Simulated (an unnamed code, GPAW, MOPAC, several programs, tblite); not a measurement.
## What each method gives for InAs (honeycomb monolayer)

A free-standing honeycomb monolayer of InAs, relaxed with r2SCAN in the unnamed code, was computed with several methods. In-plane lattice: a = 4.316 Å, b = 4.316 Å, γ = 120.0°; thickness between the outer nuclei 0.60 Å. In is surrounded by 3 As at 2.56 Å; As is surrounded by 3 In at 2.56 Å. The structure was generated, not taken from experiment, and needn't be the ground state; spin polarisation is off.

```
In As
1.0
     4.31557    0.00000    0.00000
    -2.15779    3.73739    0.00000
     0.00000    0.00000   24.60000
In As
1 1
Cartesian
  0.0000 2.4916 7.8977
  2.1578 1.2458 8.5023
```
Periodic in the plane only; c spans the vacuum.

Gaps and times are for a single point on this cell. Times are rough, from shared hosts (Arm Neoverse V1), and each method has its own mesh and cell size. PM6 (MOPAC), PM7 (MOPAC), GFN2-xTB (tblite) treat a cluster of cells at its zone centre, which samples few k points: where these miss a band edge, the gap comes out too large for that reason alone. Gaps from k meshes are read at a limited set of points (mesh, symmetry points, PBE's band edges), so each method's own least gap may be somewhat smaller. xTB and the PM methods were fitted mostly to molecules, and can miss a solid's gap by electronvolts. Minimal bases can be far off for gaps. GLLB-SC's gap includes the derivative discontinuity. d marks a direct gap, i an indirect one (no mark: not told apart), a dash a value that wasn't computed or didn't pass its checks.

```tsv
method	kind	gap (eV)	atoms computed	processor time
PM6 (MOPAC)	semi-empirical	6.59	18	-
PM7 (MOPAC)	semi-empirical	6.39	18	-
GFN2-xTB (tblite)	tight binding	0.75	18	-
light PBE (260 eV and a coarse mesh)	light plane-wave	0.79 i	2	4 s
PBE/single zeta (GPAW)	small basis	0.61 i	2	-
PBE	semilocal	0.81 i	2	20 s
GLLB-SC (GPAW)	model potential	1.59	2	-
r2SCAN	semilocal	1.21 i	2	49 s
```

Against r2SCAN (1.21 eV) and with closed or daggered gaps left aside, the nearest gap at the points sampled is that of GLLB-SC (GPAW) (+0.38 eV) and the farthest that of PM6 (MOPAC) (+5.38 eV). r2SCAN is only a yardstick of convenience: semilocal gaps usually lie below measured ones, which GLLB-SC and hybrids aim to mend.

Runs without a result: GFN1-xTB (tblite) (single point).

No spin-orbit coupling is included; it can move band edges with weight on the heavy atoms by tenths of an eV.
